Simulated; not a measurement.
# ThTe (CsCl type): a single-point run

Wanted: a converged single-point run for ThTe (CsCl type), and a check of what comes out. The structure is shown as the input types it.

Method: DFT PBE, scalar-relativistic, plane waves, PAW.

### Step 1. The system as given

Symmetry: Pm-3m, No. 221, cubic system. Conventional cell: a = 3.827 Å, b = 3.827 Å, c = 3.827 Å, α = 90.00°, β = 90.00°, γ = 90.00°. Th (site symmetry m-3m) is surrounded by 8 Te at 3.31 Å. Te (site symmetry m-3m) is surrounded by 8 Th at 3.31 Å.

As a file:

```cif
data_structure
_symmetry_space_group_name_H-M 'P 1'
_symmetry_Int_Tables_number 1
_cell_length_a 3.8270
_cell_length_b 3.8270
_cell_length_c 3.8270
_cell_angle_alpha 90.000
_cell_angle_beta 90.000
_cell_angle_gamma 90.000
_cell_volume 56.05
loop_
_atom_site_label
_atom_site_type_symbol
_atom_site_fract_x
_atom_site_fract_y
_atom_site_fract_z
_atom_site_occupancy
Th1 Th 0.00000 0.00000 0.00000 1
Te1 Te 0.50000 0.50000 0.50000 1
```

### Step 2. The run

The input, input.yaml:

```yaml
crystal:
  lattice:
    - [3.8270006763, 0.0, 0.0]
    - [0.0, 3.8270006763, 0.0]
    - [0.0, 0.0, 3.8270006763]
  atoms:
    - { symbol: Th, position: [0.0, 0.0, 0.0] }
    - { symbol: Te, position: [0.5, 0.5, 0.5] }
basis:
  ecutwfc: 420
  ecutrho_ratio: 4
kpoints:
  mp_grid: { grid: [6, 6, 6] }
  KSPACING: 400
hamiltonian:
  xc: pbe
scf:
  occupations: { method: gaussian, width: 0.05 }
  max_iter: 80
output:
  forces: true
  stress: true
```

Launch:

```bash
$ dft run input.yaml --threads 4 --pin off --max-ram 6144MiB --backend cpu --events-out ev --progress --plain --runs-dir out
```

**Question.** How will this run end, and is anything wrong with its input?

The program refused the input before any cycle. Its message: «line 14 column 3: unknown field `KSPACING`, expected one of mp_grid, list, band_path, initial_grid, further_shifts»

In the input, kpoints.KSPACING is 400. A setting was typed under another program's name, or in the wrong section.

The cure: delete kpoints.KSPACING.
